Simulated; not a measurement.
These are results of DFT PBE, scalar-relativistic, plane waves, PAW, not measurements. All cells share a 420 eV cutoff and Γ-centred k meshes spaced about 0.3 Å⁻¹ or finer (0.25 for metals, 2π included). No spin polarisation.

These are static total energies at zero pressure.

Two relaxed structures of Sn2Sb3Te2:

A.

```yaml
crystal:
  lattice:
    - [2.16825, 1.25184, 13.39290]
    - [-2.16825, 1.25184, 13.39290]
    - [0.00000, -2.50368, 13.39290]
  atoms:
    - { symbol: Sn, position: [0.71160, 0.71160, 0.71160] }
    - { symbol: Sn, position: [0.28840, 0.28840, 0.28840] }
    - { symbol: Sb, position: [0.00000, 0.00000, 0.00000] }
    - { symbol: Sb, position: [0.14693, 0.14693, 0.14693] }
    - { symbol: Sb, position: [0.85307, 0.85307, 0.85307] }
    - { symbol: Te, position: [0.42251, 0.42251, 0.42251] }
    - { symbol: Te, position: [0.57749, 0.57749, 0.57749] }
```

B.

```yaml
crystal:
  lattice:
    - [2.19439, 1.26693, 13.05263]
    - [-2.19439, 1.26693, 13.05263]
    - [0.00000, -2.53386, 13.05263]
  atoms:
    - { symbol: Sn, position: [0.43331, 0.43331, 0.43331] }
    - { symbol: Sn, position: [0.56669, 0.56669, 0.56669] }
    - { symbol: Sb, position: [0.00000, 0.00000, 0.00000] }
    - { symbol: Sb, position: [0.14089, 0.14089, 0.14089] }
    - { symbol: Sb, position: [0.85911, 0.85911, 0.85911] }
    - { symbol: Te, position: [0.71382, 0.71382, 0.71382] }
    - { symbol: Te, position: [0.28618, 0.28618, 0.28618] }
```

**Question.** Which placement of the atoms is lower in energy, and by how much?

**Answer.** A is lower, by 39 meV/atom. The two share one framework of sites and differ in which element sits where. A has space group R-3m (No. 166), 31.2 Å³/atom and no gap on its mesh; B has space group R-3m (No. 166), 31.1 Å³/atom and no gap. Counting Sb or Te atoms around Sn (for each partner element, those within 1.25 times its shortest distance or 1.15 times the sum of covalent radii, where it is the nearest in units of that sum or under 1.3), A and B both have Sn 6. A holds Sb–Sb nets (shortest 2.96 Å); in B the shortest Sb–Sb distance is 3.24 Å, near bonding range too. In A, Sn is surrounded by 3 Te at 3.07 Å and 3 Sb at 3.09 Å; Sb on a site of symmetry -3m has 6 Sn at 3.09 Å; Te has 3 Sn at 3.07 Å and 3 Sb at 3.41 Å; 1 more site not described. In B, around Sn lie 3 Sb at 3.00 Å and 3 Te at 3.27 Å; Sb on a site of symmetry -3m has 6 Te at 3.14 Å; Te is surrounded by 3 Sb at 3.14 Å and 3 Sn at 3.27 Å; 1 more site not described. Both come from invented guesses.

These runs have no spin–orbit coupling, which can matter for Sb and Te. In R-3m at 31.2 Å³/atom, R-3m at 31.1 Å³/atom an odd number of electrons in the primitive cell allows no gap without spin; a larger cell or a magnetic state could open one.

Time and hardware: 8 of the runs behind this (PBE cell relaxation; inputs of 7 atoms) took 15 s to 5.5 min of wall time each (median 2.1 min), on 1 to 4 threads of AMD EPYC 7R43 (Zen 3) or AMD EPYC 9R45 (Zen 5). Launch command of the longest: `dft run input.yaml --threads 1 --pin off --max-ram 2560MiB --backend cpu --events-out ev --progress --plain --runs-dir out`. The hosts were shared, and the program was a development build.
